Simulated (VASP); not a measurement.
Mg2Sn (strained antifluorite), PBE single-point calculation: the unnamed code's output and VASP's

```
Sn Mg
1.0
    -0.12787    3.38726    3.38726
     3.38726   -0.12787    3.38726
     3.38726    3.38726   -0.12787
Sn Mg
1 2
Direct
  0.00000 0.00000 0.00000
  0.25271 0.25271 0.25271
  0.74729 0.74729 0.74729
```

The unnamed code printed

```
SCF 1 converged in 6 iterations: F = -9872.322114 eV  dr2 = 2.45e-9
  greatest PAW one-centre occupation: 1.000 electrons in one spin orbital (limit 2), on the Mg atom at site 2 (counted from 0), in its partial waves of l = 0
NSCF: frozen V_eff on 7 k-points
SCF converged after 6 iterations
Free energy (F): -9872.322114 eV
Harris-Foulkes:  -9872.322114 eV  (|F-HF|=2.85e-9)
Internal energy: -9872.321578 eV  (E = F + TS)
E sigma→0 (E₀):  -9872.321846 eV
Entropy (-TS):   -0.000536 eV (-0.179 meV/atom)
Fermi energy:    6.347777 eV
--- Per-component energies (eV) ---
  E_band       = -846.932197
  E_kinetic    = 337.453471
  E_local      = -4472.990190  (includes V_loc(G=0)·N_el)
  E_nonlocal   = 159.026578
  E_hartree    = 1857.604983
  E_xc         = -438.864351
  E_vxc        = -168.970274  (∫ρ·V_xc dr)
  E_paw        = -4724.007113  (= ΣΔE_a)
  E_vpaw       = -416.662479  (= ΣTr[D̂ρ^β])
  E_aug_tail   = -0.000005  (compensation charges beyond the density's cutoff)
  E_ewald      = -2590.544951
  E_smearing   = -0.000536  (= −TS)
  E_closure    = -0.000000  (closes the sum)
  Σ components = -9872.322114   (vs F -9872.322114, Δ=0.00e0)
--- Forces (eV/Å), atoms counted from 1 ---
  atom   1  Sn    -0.00000000     0.00000000    -0.00000000
  atom   2  Mg     0.01341188     0.01341188     0.01341188
  atom   3  Mg    -0.01341188    -0.01341188    -0.01341188
  max |Σ_I F_I| component: 1.39e-17 eV/Å
--- Stress (GPa, compression-positive) ---
       -1.344549       1.056786       1.056786
        1.056786      -1.344549       1.056786
        1.056786       1.056786      -1.344549
  P = ⅓ Tr σ = -1.3445 GPa (-13.445 kbar)
--- Band table (eV; the first three rows and the last of 32) ---
  k-point 0: bands = ["-70.1880", "-70.1872", "-36.9448", "-36.9448", "-36.9421", "-36.9392", "-36.9392", "-36.9372", "-14.4842", "-14.4842", "-14.4832", "-14.4510", "-14.4510", "-2.3727", "6.3711", "6.3711", "6.6175", "7.4118", "8.3440", "8.3440", "9.0543"]
  k-point 1: bands = ["-70.1880", "-70.1873", "-36.9445", "-36.9445", "-36.9418", "-36.9396", "-36.9395", "-36.9375", "-14.4840", "-14.4836", "-14.4827", "-14.4511", "-14.4507", "-2.1699", "4.5547", "6.1161", "6.2990", "7.6693", "8.7845", "9.0950", "9.6688"]
  k-point 2: bands = ["-70.1878", "-70.1874", "-36.9435", "-36.9435", "-36.9411", "-36.9405", "-36.9405", "-36.9384", "-14.4838", "-14.4823", "-14.4816", "-14.4513", "-14.4500", "-1.6411", "2.6709", "5.7899", "5.9312", "7.1860", "8.8492", "9.0592", "10.6961"]
  k-point 31: bands = ["-70.1877", "-70.1875", "-36.9424", "-36.9424", "-36.9416", "-36.9416", "-36.9400", "-36.9396", "-14.4834", "-14.4818", "-14.4818", "-14.4495", "-14.4495", "-1.0711", "1.9733", "5.4850", "5.4850", "6.5446", "8.3763", "8.3763", "9.9485"]
```

The two codes use different PAW datasets and cutoffs. VASP's cell holds 18 valence electrons and the unnamed code's 34. The unnamed code's stress includes a Pulay correction; VASP's doesn't.

**Question.** What does VASP give for the same cell and level of theory?

**Answer.** gap between bands v and c -0.51 eV (bands overlap: a metal); least direct gap 0.79 eV; pressure -1.5 GPa; largest force 0.02 eV/Å.

From OUTCAR

```
k-points           NKPTS =     32   k-points in BZ     NKDIM =     32   number of bands    NBANDS=     16

   NELECT =      18.0000    total number of electrons

   dimension x,y,z NGX =    36 NGY =   36 NGZ =   36
   dimension x,y,z NGXF=    72 NGYF=   72 NGZF=   72

  energy-cutoff  :      520.00
  volume of cell :       82.13
      direct lattice vectors                 reciprocal lattice vectors
    -0.127874667  3.387258026  3.387258026    -0.139505546  0.144978736  0.144978736
     3.387258026 -0.127874667  3.387258026     0.144978736 -0.139505546  0.144978736
     3.387258026  3.387258026 -0.127874667     0.144978736  0.144978736 -0.139505546

 k-points in reciprocal lattice and weights: KPOINTS created by Atomic Simulation Env
   0.00000000  0.00000000  0.00000000       0.005
   0.16666667  0.00000000  0.00000000       0.028
   0.33333333  0.00000000  0.00000000       0.028
   0.50000000  0.00000000  0.00000000       0.014
   0.16666667  0.16666667  0.00000000       0.028
   0.33333333  0.16666667  0.00000000       0.056
   0.50000000  0.16666667  0.00000000       0.056
  -0.33333333  0.16666667  0.00000000       0.056
   ...

 E-fermi :   3.7533

 k-point     1 :       0.0000    0.0000    0.0000
  band No.  band energies     occupation
      1     -17.0837      2.00000
      2     -17.0837      2.00000
      3     -17.0821      2.00000
      4     -17.0494      2.00000
      5     -17.0494      2.00000
      6      -4.9695      2.00000
      7       3.7771      0.46655
      8       3.7771      0.46655
      9       4.0243      0.00000
     10       4.8100      0.00000
     11       5.7445      0.00000
     12       5.7445      0.00000
     13       6.4553      0.00000
     14       7.5394      0.00000
     15       9.2349      0.00000
     16       9.2349      0.00000

 k-point     2 :       0.1667    0.0000    0.0000
  band No.  band energies     occupation
      1     -17.0835      2.00000
      2     -17.0831      2.00000
      3     -17.0816      2.00000
      4     -17.0496      2.00000
      5     -17.0491      2.00000
      6      -4.7673      2.00000
      7       1.9567      2.00000
      8       3.5208      1.99998
      9       3.7044      1.84033
     10       5.0677      0.00000
     11       6.1864      0.00000
     12       6.4954      0.00000
     13       7.0702      0.00000
     14       8.1177      0.00000
     15       8.3441      0.00000
     16       8.6034      0.00000

 k-point     3 :       0.3333    0.0000    0.0000
  band No.  band energies     occupation
      1     -17.0831      2.00000
      2     -17.0818      2.00000
      3     -17.0806      2.00000
      4     -17.0498      2.00000
      5     -17.0485      2.00000
      6      -4.2398      2.00000
      7       0.0714      2.00000
      8       3.1932      2.00000
      9       3.3356      2.00000
     10       4.5835      0.00000
     11       6.2531      0.00000
     12       6.4617      0.00000
     13       8.0998      0.00000
     14       8.6078      0.00000
     15       8.6082      0.00000
     16       9.7075      0.00000

 k-point     4 :       0.5000    0.0000    0.0000
  band No.  band energies     occupation
      1     -17.0829      2.00000
      2     -17.0812      2.00000
      3     -17.0800      2.00000
      4     -17.0499      2.00000
      5     -17.0481      2.00000
      6      -3.8481      2.00000
      7      -0.7879      2.00000
      8       3.0738      2.00000
      9       3.2011      2.00000
     10       4.3954      0.00000
     11       6.0496      0.00000
     12       6.2599      0.00000
     13       7.8229      0.00000
     14      10.0670      0.00000
     15      10.2345      0.00000
     16      11.1856      0.00000

 k-point     5 :       0.1667    0.1667    0.0000
  band No.  band energies     occupation
      1     -17.0840      2.00000
      2     -17.0824      2.00000
      3     -17.0813      2.00000
      4     -17.0498      2.00000
      5     -17.0487      2.00000
      6      -4.6901      2.00000
      7       2.2022      2.00000
      8       2.9144      2.00000
      9       3.1687      2.00000
     10       4.9142      0.00000
     11       6.1563      0.00000
     12       7.0535      0.00000
     13       7.0930      0.00000
     14       7.6057      0.00000
     15       9.1587      0.00000
     16       9.5189      0.00000

 k-point     6 :       0.3333    0.1667    0.0000
  band No.  band energies     occupation
      1     -17.0839      2.00000
      2     -17.0813      2.00000
      3     -17.0801      2.00000
      4     -17.0501      2.00000
      5     -17.0481      2.00000
      6      -4.2546      2.00000
      7       0.6459      2.00000
      8       2.3740      2.00000
      9       2.8034      2.00000
     10       5.0711      0.00000
     11       5.9518      0.00000
     12       6.6636      0.00000
     13       7.5378      0.00000
     14       9.3242      0.00000
     15       9.5430      0.00000
     16      10.2715      0.00000

 ...

  Total       -0.7515165     -0.7515165     -0.7515165      0.5424959      0.5424959      0.5424959
  in kB      -14.6609934    -14.6609934    -14.6609934     10.5833060     10.5833060     10.5833060
  external PRESSURE =     -14.6609934 kB  Pullay stress =       0.0000000 kB

 POSITION                                       TOTAL-FORCE (eV/Angst)
 -----------------------------------------------------------------------------------
      0.00000      0.00000      0.00000        -0.000000      0.000000     -0.000000
      1.67966      1.67966      1.67966         0.012905      0.012905      0.012905
      4.96698      4.96698      4.96698        -0.012905     -0.012905     -0.012905
 -----------------------------------------------------------------------------------
    total drift:                               -0.000000     -0.000000      0.000000

  FREE ENERGIE OF THE ION-ELECTRON SYSTEM (eV)
  ---------------------------------------------------
  free  energy   TOTEN  =        -7.3614825505 eV

  energy  without entropy=       -7.3609441455  energy(sigma->0) =       -7.36121335
```

Run time: the PBE single point behind this (3 atoms in its input) took 34 s of wall time on one MPI rank of Intel Xeon Platinum 8488C. Launch command: `mpirun -np 1 vasp_std`. The host was shared with other jobs.
